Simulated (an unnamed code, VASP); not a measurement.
# Two plane-wave programs on AlN

```
Al N
1.0
     3.12143    0.00000    0.00000
    -1.56072    2.70324    0.00000
     0.00000    0.00000   17.50000
Al N
2 2
Direct
  0.33333 0.66667 0.25714
  0.33333 0.83333 0.49143
  0.66667 0.33333 0.25714
  0.00000 0.16667 0.49143
```

Alike in both runs: task single point; functional PBE; dispersion D3(BJ); k mesh 9 × 9 × 1; occupations gaussian, width 0.05 eV; no spin polarisation.

```csv
,VASP,unnamed code
version,VASP 6.6.1,unnamed code
potentials or method,"VASP PAW PBE potentials, release 64 (Al, N)","scalar-relativistic, plane waves, PAW"
plane-wave cutoff (eV),520,420
valence electrons in the cell,16,16
```

|  | VASP | unnamed code | unnamed code less VASP |
| --- | --- | --- | --- |
| gap on the k mesh at the Fermi level (eV) | 2.48 | 2.48 | +0.001 |
| least direct gap on the mesh (eV) | 3.23 | 3.23 | 0.000 |
| rms of the force components (eV/Å) | 0.036 | 0.036 | -0.0001 |

Time and hardware:

|  | VASP | unnamed code |
| --- | --- | --- |
| wall time | not given | 2.2 s |
| run on | 1 core | 4 threads |
| processor | AMD EPYC 7R13 (Zen 3) | Arm Neoverse V1 |
| launch command | `mpirun -np 1 vasp_std > vasp.out` | `dft run input.yaml --threads 4 --pin off --max-ram 12288MiB --backend cpu --events-out ev --progress --plain --runs-dir out` |

Each run was timed once on a shared host, so it is rough. A time includes anything else that the run computed. The unnamed code was a development build.
